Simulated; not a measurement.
A crystal relaxed with r2SCAN in a PAW code has space group P6_3mc (No. 186) and a = 3.438 Å, c = 11.280 Å.

```tsv
atom	site	x	y	z
Xx	2a	0.0000	0.0000	0.0003
Xx	2b	0.3333	0.6667	0.2499
S	2a	0.0000	0.0000	0.1871
S	2b	0.3333	0.6667	0.4377
```

r2SCAN gives an indirect gap of 4.08 eV, from Γ to M; the least direct gap is 5.16 eV at M. With HSE06 the valence top lies at Γ and the conduction bottom at M, 4.58 eV higher; the smallest vertical gap, at M, is 5.73 eV. The PBE gap is indirect, 3.60 eV (Γ to M), below the direct gap of 4.66 eV at M. Meshes: r2SCAN 12×12×2, HSE06 6×6×2, PBE 12×12×2. r2SCAN's ε∞ is 4.9 along x and y, 5.0 along z.

Q: Which element is Xx?
A. Mg
B. Ba
C. Sr
D. Be

A: D. Xx is Be: BeS in the 4H polytype structure. Be is surrounded by 4 S at 2.11 Å; Be is surrounded by 4 S at 2.11–2.12 Å; S is surrounded by 4 Be at 2.11 Å; S is surrounded by 4 Be at 2.11–2.12 Å.

All values are calculated for a non-magnetic cell, which may be hypothetical.

The meshes of the hybrids are coarse, so their gaps aren't converged to the digits shown.

For a response run the program warns that the ground state's bands aren't all converged, so ε∞ carries an extra error.

Timing: 7 timed runs behind this (inputs of 8 atoms) took 7.7 to 32 s of wall time each (median 22 s), on 2 threads of AMD EPYC 7R13 (Zen 3), plus one NVIDIA H100 GPU for 3 of the runs. For example: PBE band structure, 7.7 s on 2 threads; r2SCAN relaxation, 24 s on 2 threads. Each time covers all that its run computed. The hosts were shared with other jobs. The program was a development build.
